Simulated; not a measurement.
## In4AsN3 (ordering on zincblende) by several functionals

All numbers come from a plane-wave code. These are computed values for a non-magnetic cell that may be hypothetical; none is a measurement.

The cell is an ordered 8-atom cell of In4AsN3 on the zincblende lattice (P-43m); cell and atoms were relaxed with r2SCAN. Space group P-43m (No. 215), cubic; a = 5.273 Å in the conventional setting, 18.33 Å³ an atom. Around N lie 4 In at 2.22 Å; around In lie 3 N at 2.22 Å and 1 As at 2.49 Å; around As lie 4 In at 2.49 Å.

Relaxed lattice by functional, symmetry kept:

| functional | k mesh | a (Å) | volume (Å³/atom) |
| --- | --- | --- | --- |
| PBE | 6×6×6 | 5.331 | 18.94 |
| r2SCAN | 4×4×4 | 5.273 | 18.33 |

Band edges at fixed r2SCAN geometry:

| level | k mesh | gap (eV) | kind | edges | least direct gap (eV) | rough cost |
| --- | --- | --- | --- | --- | --- | --- |
| PBE | 6×6×6 | none (overlap 0.03) | – | – | – | 30 core-seconds |
| PBE+SOC | 6×6×6 | none (overlap 0.03) | – | – | – | 2.2 core-minutes |
| r2SCAN | 6×6×6 | 0 | – | – | – | 30 core-seconds |

All runs use a smearing of 0.02 eV.
Wave cutoffs: 420 eV, 500 eV (r2SCAN).
Points off the special ones are mesh points or PBE's searched band edges, reused at the other levels.
Costs come from shared machines and give only the order; PBE's includes the band path. The runs had 4 threads of Arm Neoverse V2 (shared host).

With r2SCAN the gap closes, the bands meeting at Γ. With PBE+SOC the bands overlap by 0.03 eV (counted from 1, band 82 peaks at Γ and band 83 bottoms out at Γ–R (0.10 of the way from Γ)): no gap. With so small a gap spin-orbit coupling can invert the bands, which the size of the gap doesn't show: the edges may have crossed and parted again.

No level opens a gap, but no hybrid is among them, and semilocal functionals can close a real gap.

Only the levels marked +SOC include spin-orbit coupling.
